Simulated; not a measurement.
Sc2TiN3: a bulk modulus from differences

The cell was found from a proposed guess, not taken from experiment.

Method: DFT PBE, scalar-relativistic, plane waves, PAW. Plane waves to 420 eV, a 12×12×4 mesh through Γ for the 6-atom cell and 0.10 eV Gaussian smearing; no spin polarisation.

```cif
data_structure
_symmetry_space_group_name_H-M 'P-3m1'
_symmetry_Int_Tables_number 164
_cell_length_a 3.1136
_cell_length_b 3.1136
_cell_length_c 7.6706
_cell_angle_alpha 90.000
_cell_angle_beta 90.000
_cell_angle_gamma 120.000
_cell_volume 64.40
loop_
_atom_site_label
_atom_site_type_symbol
_atom_site_symmetry_multiplicity
_atom_site_Wyckoff_symbol
_atom_site_fract_x
_atom_site_fract_y
_atom_site_fract_z
_atom_site_occupancy
Sc1 Sc 2 d 0.33333 0.66667 0.66986 1
Ti1 Ti 1 a 0.00000 0.00000 0.00000 1
N1 N 2 d 0.66667 0.33333 0.84467 1
N2 N 1 b 0.00000 0.00000 0.50000 1
```

The cell was set to several volumes, with shape and atoms relaxed at each where symmetry leaves them free. Pressure is positive in compression, and energies count from the lowest row. No row has a gap on its mesh.

```
row  V (Å³/atom)  P (GPa)  ΔE (meV/atom)
  1        9.445    37.24          133.9
  2        9.767        ?              ?
  3       10.089    15.71           29.8
  4       10.411     7.23            7.0
  5       10.733    -0.03            0.0
  6       11.055    -6.23            6.5
  7       11.377   -11.55           24.5
  8       11.807   -17.46           63.7
```

Question: Find B = −V·ΔP/ΔV from rows 4 and 6 and from rows 1 and 3, and from the two its slope B′ and its value B0 at zero pressure.

Answer: Rows 4 and 6 give −(10.411 + 11.055)/2 × (-6.23 − (7.23))/(11.055 − 10.411) = 224.3 GPa at a mean pressure of 0.50 GPa. Rows 1 and 3 give −(9.445 + 10.089)/2 × (15.71 − (37.24))/(10.089 − 9.445) = 326.5 GPa at a mean pressure of 26.48 GPa. So B′ = (326.5 − 224.3)/(26.48 − (0.50)) = 3.93 and B0 = 224.3 − 3.93 × (0.50) = 222.3 GPa. A third-order Birch–Murnaghan fit to all the energies gives B0 = 223.5 GPa and B′ = 4.2.

Question: Estimate the pressure and energy of row 2.

Answer: From row 5, V0 = 10.733 × (1 + (-0.03)/222.3) = 10.732 Å³/atom. Murnaghan's form P = (B0/B′)·[(V0/V)^B′ − 1] gives (222.3/3.93) × [(10.732/9.767)^3.93 − 1] = 25.35 GPa; the computed pressure is 25.63 GPa, so the estimate is off by -0.28 GPa. The work of compression from row 3, with the mean of the two pressures, gives ΔE = 29.8 + (25.35 + 15.71)/2 × (10.089 − 9.767)/160.2 × 1000 = 71.1 meV/atom (1 eV/Å³ = 160.2 GPa); the computed value is 71.1 meV/atom.

All volumes keep the k mesh of the relaxed cell. A later test with randomly moved atoms came back to the same energy, though modes that don't fit the test's cell weren't probed.

Wall time of the runs with 6 atoms in the input, where recorded: PBE cell relaxation (2 runs), 10 to 23 s each; PBE fixed-volume relaxation (7 runs), 14 to 17 s each. They ran on one thread of Intel Xeon 6975P-C (Granite Rapids). Launch command: `dft run input.yaml --threads 1 --pin off --max-ram 2560MiB --backend cpu --events-out ev --progress --plain --runs-dir out`. The times give a sense of scale, and aren't a controlled comparison. The hosts were shared with other jobs. The program was a development build.
